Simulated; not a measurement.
A crystal relaxed with r2SCAN has space group R-3m:H (No. 166) and a = 3.574 Å, c = 18.205 Å.

```json
{"atom": "Na", "site": "3a", "x": "0.0000", "y": "0.0000", "z": "0.0000"}
{"atom": "Rb", "site": "3b", "x": "0.6667", "y": "0.3333", "z": "0.8333"}
{"atom": "Xx", "site": "6c", "x": "0.3333", "y": "0.6667", "z": "0.9321"}
```

r2SCAN gives a direct gap of 6.59 eV at Γ. HSE06 gives a direct gap of 7.87 eV at Γ. Meshes: r2SCAN 8×8×8, HSE06 6×6×6. r2SCAN's ε∞ is 2.0 along all three axes, to this precision.

Task: Which element is Xx?
A. I
B. Cl
C. F
D. Br

Result: C. Xx is F: an ordered 4-atom cell of RbNaF2 on the rocksalt lattice (R-3m). Na is surrounded by 6 F at 2.40 Å; Rb is surrounded by 6 F at 2.74 Å; F is surrounded by 3 Na at 2.40 Å and 3 Rb at 2.74 Å.

No spin polarisation and no zero-point or thermal motion; the cell was built from a prototype and may be hypothetical.

Timing: 7 timed runs behind this (inputs of 4 atoms) took 4.6 s to 4.8 min of wall time each (median 43 s), on 2 threads of Arm Neoverse V1. The hosts were shared, so the times are rough. The program was a development build.
